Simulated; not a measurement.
A crystal relaxed with r2SCAN has space group Pmn2_1 (No. 31) and a = 4.156 Å, b = 8.343 Å, c = 5.880 Å.

| atom | site | x | y | z |
| --- | --- | --- | --- | --- |
| Xx | 2a | 0.0000 | 0.6166 | 0.0028 |
| As | 2a | 0.5000 | 0.6119 | 0.7684 |
| In | 2a | 0.0000 | 0.1340 | 0.9993 |
| As | 2a | 0.5000 | 0.1370 | 0.7296 |

With r2SCAN the gap is 0.34 eV and direct, at Γ. The HSE06 gap is direct at Γ: 0.70 eV. With PBE the valence top at Y–Γ (0.90 of the way from Y) and the conduction bottom at Γ reach the same energy, so the least gap is zero; the least direct gap is 0.07 eV. Meshes: r2SCAN 6×4×4, HSE06 4×2×4, PBE 6×4×4.

Task: Which element is Xx?
A. Ga
B. B
C. Al
D. Tl

Result: A. Xx is Ga: an ordered 8-atom cell of InGaAs₂ on the zincblende lattice (Pmn2_1). Around Ga lie 4 As at 2.45–2.49 Å; around As lie 3 Ga at 2.46–2.49 Å and 1 In at 2.65 Å; around In lie 4 As at 2.61–2.65 Å; around As lie 1 Ga at 2.45 Å and 3 In at 2.61–2.64 Å.

Spin-unpolarised throughout. Whether this structure exists isn't addressed.

No spin-orbit coupling is included; it can move band edges with weight on the heavy atoms by tenths of an eV.

Gaps or overlaps of about a tenth of an eV are at the limit of these meshes: between the points read a gap can be smaller or closed.

The meshes of the hybrids are coarse, so their gaps aren't converged to the digits shown.

Time and hardware: 5 timed runs behind this (inputs of 8 atoms) needed 42 s to 2.1 min of wall time each (median 75 s), on 2 threads of AMD EPYC 7R13 (Zen 3), plus one NVIDIA H100 GPU for one of the runs. For example: r2SCAN single point, 42 s on 2 threads; r2SCAN relaxation, 2.1 min on 2 threads. This isn't a like-for-like benchmark. The hosts were shared with other jobs. The program was a development build.
